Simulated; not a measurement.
input.yaml

```yaml
crystal:
  lattice:
    - [-4.2623003973, 4.2719670683, 1.7587921152]
    - [4.2719670683, -4.2623003973, 1.7587921152]
    - [2.2247610719, 2.2247610719, -1.7410875895]
  atoms:
    - { symbol: Na, position: [0.0002158276, 0.9997841724, 0.0] }
    - { symbol: Na, position: [0.7497841724, 0.2502158276, 0.5] }
hamiltonian:
  xc: lda
  pseudopotentials:
    kind: paw
    paw:
      Na: "pseudopotentials/Na.paw"
basis:
  ecutwfc: 420
  fft_grid_basis: typed
kpoints:
  mp_grid: { grid: [17, 17, 16], shift: [0, 0, 0] }
magnetization:
  spin_polarized: false
scf:
  occupations: { method: fermi_dirac, width: 0.1 }
```

and its output:

```
Warning: the record states the generating functional pbe (its physics header spells it `PBE`), which answers neither for hamiltonian.xc's functional nor for the lda family's — results may be inconsistent (PPs are generated against a specific XC)
Engine: dft, x86_64-unknown-linux-gnu
Pseudopotentials: kind: paw
Pseudopotential: Na, paw, valence charge 9, recommended cutoff 420 eV (normal) 
Functional definition: SPW92
  exchange = slater_x
  correlation = pw_c
Crystal: 2 atoms, lattice volume = 66.931 Å³
Basis set: ecut = 420 eV, 1295 PW (Γ)
Bands: 13, of which v1, the nominal top of the filled ones, is band 9 counted from 1 (8 counted from 0)
Symmetry: 4 space group operations
Space group: C2/c (ITA 15), of the structure as read, at distance tolerance 4.1e-5 Å
k-points: 1233 of 4624
Non-local potential: Na, projectors of the file, l = 0: 3, l = 1: 2, l = 2: 1
PAW form: soft (Blöchl's): semilocal exchange-correlation on the pseudo side does not see the compensation charge
PAW frozen core: Na, regenerated for the run's functional, and the local potential with it (the file was generated under x = pbe(κ = 0.804, μ = 0.2195149727645171), c = pbe(β = 0.06672455060314922))
PAW one-centre angular grid: Na, 110 points (default); XC on 64 Gauss nodes
Initial density: superposition of atomic densities (neutral atoms: chi_scale 0, normalization atom), corrected by the library's trained network
Initial wavefunctions: pseudopotential atomic-orbital guess
Functional: x = slater, c = lda
SCF iter   1: F=—  HF=-2933.220830 eV  |F-HF|=—  |Δ(HF+E_count)|=         —  Δρ=5.56e-3  dr2=8.56e-3  ethr=1.77e-3  ⟨swp⟩=4.3  Hψ=82004  notcnv=0
SCF iter   2: F=—  HF=-2933.213365 eV  |F-HF|=—  |Δ(HF+E_count)|=   7.46e-3  Δρ=1.60e-3  dr2=8.68e-4  ethr=4.76e-5  ⟨swp⟩=2.0  Hψ=35818  notcnv=0
SCF iter   3: F=—  HF=-2933.213084 eV  |F-HF|=—  |Δ(HF+E_count)|=   2.81e-4  Δρ=2.79e-4  dr2=5.03e-5  ethr=4.82e-6  ⟨swp⟩=2.0  Hψ=25849  notcnv=0
SCF iter   4: F=—  HF=-2933.213128 eV  |F-HF|=—  |Δ(HF+E_count)|=   4.47e-5  Δρ=8.93e-5  dr2=4.17e-6  ethr=2.80e-7  ⟨swp⟩=2.5  Hψ=22374  notcnv=0
SCF iter   5: F=—  HF=-2933.213129 eV  |F-HF|=—  |Δ(HF+E_count)|=   1.18e-6  Δρ=6.32e-5  dr2=1.32e-6  ethr=2.31e-8  ⟨swp⟩=2.0  Hψ=27196  notcnv=0
SCF iter   6: F=-2933.213128 eV  HF=-2933.213129 eV  |F-HF|=8.67e-8  |Δ(HF+E_count)|=   9.59e-7  Δρ=1.37e-5  dr2=7.63e-8  ethr=5.56e-10  ⟨swp⟩=1.6  Hψ=47872  notcnv=0
SCF 1 converged in 6 iterations: F = -2933.213128 eV  dr2 = 7.63e-8
SCF converged after 6 iterations
Free energy (F): -2933.213128 eV
Harris-Foulkes:  -2933.213129 eV  (|F-HF|=8.67e-8)
Internal energy: -2933.183546 eV  (E = F + TS)
E sigma→0 (E₀):  -2933.198337 eV
Entropy (-TS):   -0.029582 eV (-14.791 meV/atom)
Fermi energy:    2.025161 eV
--- Per-component energies (eV) ---
  E_band       = -475.167939
  E_kinetic    = 240.494804
  E_local      = -2827.203877  (includes V_loc(G=0)·N_el)
  E_nonlocal   = 233.344524
  E_hartree    = 1028.262089
  E_xc         = -74.917801
  E_vxc        = -97.480625  (∫ρ·V_xc dr)
  E_paw        = -489.341088  (= ΣΔE_a)
  E_vpaw       = -80.830840  (= ΣTr[D̂ρ^β])
  E_aug_tail   = -0.000027  (compensation charges beyond the density's cutoff)
  E_ewald      = -1044.103949
  E_core_change = 0.281780  (= ΣΔE_core)
  E_smearing   = -0.029582  (= −TS)
  E_closure    = 0.000000  (closes the sum)
  Σ components = -2933.213128   (vs F -2933.213128, Δ=0.00e0)
```

Command:

```sh
dft run input.yaml --threads 2 --pin off --max-ram 5120MiB --backend cpu --events-out ev --progress --plain --runs-dir out
```

On 2 threads of Intel(R) Xeon(R) Platinum 8488C (Sapphire Rapids) (shared host) this took about 12 s of wall time and 24 s of CPU time.
